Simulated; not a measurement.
The calculation used DFT PBE, scalar-relativistic, plane waves, PAW. All cells share a 420 eV cutoff and Γ-centred k meshes spaced at most about 0.3 Å⁻¹ (about 0.25 or finer for metals, 2π included). No spin polarisation.

All energies are static (0 K, no zero-point motion).

Two forms of CsSi₂ were relaxed alike.

A.

```
Cs Si
1.0
    -1.69779    3.42907    4.81167
     1.69779   -3.42907    4.81167
     1.69779    3.42907   -4.81167
Cs Si
1 2
Cartesian
  0.0000 0.0000 0.0000
  0.0000 0.0000 5.9117
  0.0000 0.0000 3.7117
```

B.

```
Cs Si
1.0
     6.37157    0.00000    0.00000
    -3.18578    5.51794    0.00000
     0.00000    0.00000    4.47866
Cs Si
1 2
Direct
  0.00000 0.00000 0.00000
  0.66667 0.33333 0.25039
  0.66667 0.33333 0.74961
```

Question: Which is lower in energy, and by how much?

Answer: B is lower, by 186 meV/atom. A has space group Immm (No. 71), 37.4 Å³/atom and no gap on its mesh; B has space group P-6m2 (No. 187), 52.5 Å³/atom and no gap. Counting Si atoms around Cs (those within 1.25 times the shortest such distance or 1.15 times the sum of covalent radii), A has Cs 10 and B has Cs 6. A holds Si–Si pairs (shortest 2.20 Å); B holds Si–Si chains (shortest 2.24 Å). The lower one is the more open, so pressure narrows the difference. Even the lower one lies +0.57 eV/atom against the reference forms of the elements (uncorrected), so neither is stable at this level. In A, Cs has 2 Cs at 3.40 Å, 2 Si at 3.71 Å and 8 Si at 3.98 Å; around Si lie 1 Si at 2.20 Å, 2 Si at 3.40 Å, 1 Cs at 3.71 Å and 4 Cs at 3.98 Å. In B, Cs has 6 Si at 3.85 Å, 2 Cs at 4.48 Å and 6 Si at 4.98 Å; around Si lie 2 Si at 2.24 Å, 3 Cs at 3.85 Å, 2 Si at 4.48 Å and 3 Cs at 4.98 Å. Both come from invented guesses.

Cells relaxed within their symmetry can be saddle points.
